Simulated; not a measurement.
Molecular dynamics on a 1×1×1 supercell (4 atoms) of BaSrO2 (ordering on rocksalt), relaxed with r2SCAN. Forces come from r2SCAN in a plane-wave code: constant energy and volume (NVE), velocities drawn at 1300 K, steps of 1.5 fs. Classical nuclei, no spin polarisation; a few dozen steps show the first response, not equilibrium. The structure comes from a prototype and may be hypothetical.

```yaml
crystal:
  lattice:
    - [1.8879223864, 1.089992498, 6.2066652774]
    - [-1.8879223864, 1.089992498, 6.2066652774]
    - [0.0, -2.179984996, 6.2066652774]
  atoms:
    - { symbol: Sr, position: [1.0, 0.0, 0.0] }
    - { symbol: Ba, position: [0.5, 0.5, 0.5] }
    - { symbol: O, position: [0.2551846626, 0.2551846626, 0.2551846626] }
    - { symbol: O, position: [0.7448153374, 0.7448153374, 0.7448153374] }
kpoints:
  mp_grid: { grid: [4, 4, 4] }
hamiltonian:
  xc: r2scan
scf:
  occupations: { method: fermi_dirac, width: 0.112 }
md:
  ensemble: nve
  temperature: 1300
  timestep: 1.5
  n_steps: 40
  initial_velocities: maxwell_boltzmann
  seed: 9913
```

Command: `dft run input.yaml --threads 4 --pin off --max-ram 3686MiB --backend cpu --events-out ev --progress --plain --runs-dir out`.

Question: What wall time did it need on 4 threads of Arm Neoverse N1 (shared host), and what peak of host memory did it reach?

Answer: About 2.9 min, with a peak of 0.57 GiB.

| step | t (fs) | T (K) | free energy F from step 0 (meV/atom) | kinetic energy (meV/atom) | largest force (eV/Å) |
| --- | --- | --- | --- | --- | --- |
| 0 | 0 | 1300 | 0.0 | 126.0 | 0.01 |
| 1 | 1.5 | 1295 | 0.5 | 125.6 | 0.11 |
| 2 | 3 | 1281 | 1.8 | 124.2 | 0.22 |
| 3 | 4.5 | 1258 | 4.1 | 122.0 | 0.32 |
| 4 | 6 | 1227 | 7.1 | 118.9 | 0.42 |
| 5 | 7.5 | 1188 | 10.9 | 115.1 | 0.52 |
| 6 | 9 | 1141 | 15.4 | 110.6 | 0.61 |
| 7 | 10.5 | 1088 | 20.6 | 105.5 | 0.69 |
| 8 | 12 | 1029 | 26.3 | 99.8 | 0.77 |
| 9 | 13.5 | 965 | 32.5 | 93.5 | 0.84 |
| 10 | 15 | 897 | 39.1 | 86.9 | 0.90 |
| 11 | 16.5 | 825 | 46.1 | 80.0 | 0.97 |
| 12 | 18 | 751 | 53.3 | 72.8 | 1.08 |
| 13 | 19.5 | 675 | 60.6 | 65.5 | 1.20 |
| 14 | 21 | 600 | 67.9 | 58.1 | 1.32 |
| 15 | 22.5 | 525 | 75.2 | 50.9 | 1.44 |
| 16 | 24 | 453 | 82.2 | 43.9 | 1.56 |
| 17 | 25.5 | 386 | 88.7 | 37.4 | 1.67 |
| 18 | 27 | 324 | 94.7 | 31.4 | 1.78 |
| 19 | 28.5 | 271 | 99.9 | 26.2 | 1.88 |
| 20 | 30 | 227 | 104.2 | 22.0 | 1.96 |
| 21 | 31.5 | 194 | 107.3 | 18.8 | 2.03 |
| 22 | 33 | 174 | 109.3 | 16.8 | 2.08 |
| 23 | 34.5 | 167 | 110.0 | 16.2 | 2.11 |
| 24 | 36 | 174 | 109.3 | 16.8 | 2.11 |
| 25 | 37.5 | 194 | 107.4 | 18.8 | 2.09 |
| 26 | 39 | 226 | 104.2 | 21.9 | 2.06 |
| 27 | 40.5 | 269 | 100.0 | 26.1 | 2.00 |
| 28 | 42 | 321 | 95.0 | 31.1 | 1.92 |
| 29 | 43.5 | 379 | 89.4 | 36.7 | 1.84 |
| 30 | 45 | 440 | 83.4 | 42.7 | 1.74 |
| 31 | 46.5 | 504 | 77.2 | 48.8 | 1.64 |
| 32 | 48 | 566 | 71.2 | 54.9 | 1.54 |
| 33 | 49.5 | 626 | 65.4 | 60.7 | 1.44 |
| 34 | 51 | 681 | 60.0 | 66.1 | 1.35 |
| 35 | 52.5 | 732 | 55.1 | 70.9 | 1.26 |
| 36 | 54 | 777 | 50.8 | 75.3 | 1.19 |
| 37 | 55.5 | 815 | 47.0 | 79.0 | 1.12 |
| 38 | 57 | 848 | 43.8 | 82.2 | 1.06 |
| 39 | 58.5 | 876 | 41.1 | 84.9 | 1.01 |
| 40 | 60 | 899 | 38.9 | 87.1 | 0.96 |

The temperature starts at 1300 K, is lowest at step 23 (167 K, 34.5 fs) and ends at 899 K. The atoms start on their lattice sites with kinetic energy alone, so much of it first passes into potential energy. The conserved energy stays within 0.13 meV an atom. 

Positions (Å) and forces (eV/Å) at step 40:
```
Sr   1.834   1.008   6.137     0.121   0.090   0.949
Ba   0.051   0.053   9.311    -0.270   0.029  -0.262
O   -0.032  -0.091   4.977    -0.132   0.181  -0.749
O   -0.110   0.082  14.016     0.281  -0.300   0.062
```
